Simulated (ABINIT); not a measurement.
A run of ABINIT 10.8.3 (patched build):

Contents of run.abi:

```
pp_dirpath "./"
pseudos "In.GGA_PBE-JTH.xml, Hg.GGA_PBE-JTH.xml"

acell 3.45649803 3.4564980307 5.22965942 Angstrom
rprim
     1.0000000000     0.0000000000     0.0000000000
    -0.5000000013     0.8660254030     0.0000000000
     0.0000000000     0.0000000000     1.0000000000
ntypat 2
znucl 49 80
natom 2
typat 1 2
xred
     0.6666666700     0.3333333300     0.0000000000
     0.0000000000     0.0000000000     0.5000000000
chkprim 0
chksymtnons 0
tolsym 1.0e-6

ecut 544.227725 eV
pawecutdg 40.0

kptopt 1
ngkpt 9 9 6
nshiftk 1
shiftk 0.0 0.0 0.0

ixc 11

nband 17
occopt 3
tsmear 0.00183747

nstep 100
tolvrs 1.0e-9

iomode 3
prtwf 0
prtden 0
prteig 0
prtebands 0
enunit 1
```

Potentials or basis: JTH PAW PBE v2.0.

Run with:

```bash
$ abinit run.abi > log 2>&1
```

Hardware: 1 thread of Arm Neoverse V2, on a shared host.

Question: Estimate the wall time of this run.

Answer: It took 80 s on 1 thread of Arm Neoverse V2, on a shared host, peak memory 0.14 GiB. Counts: scf iterations 27, k points 48, bands 17, plane waves 1604.
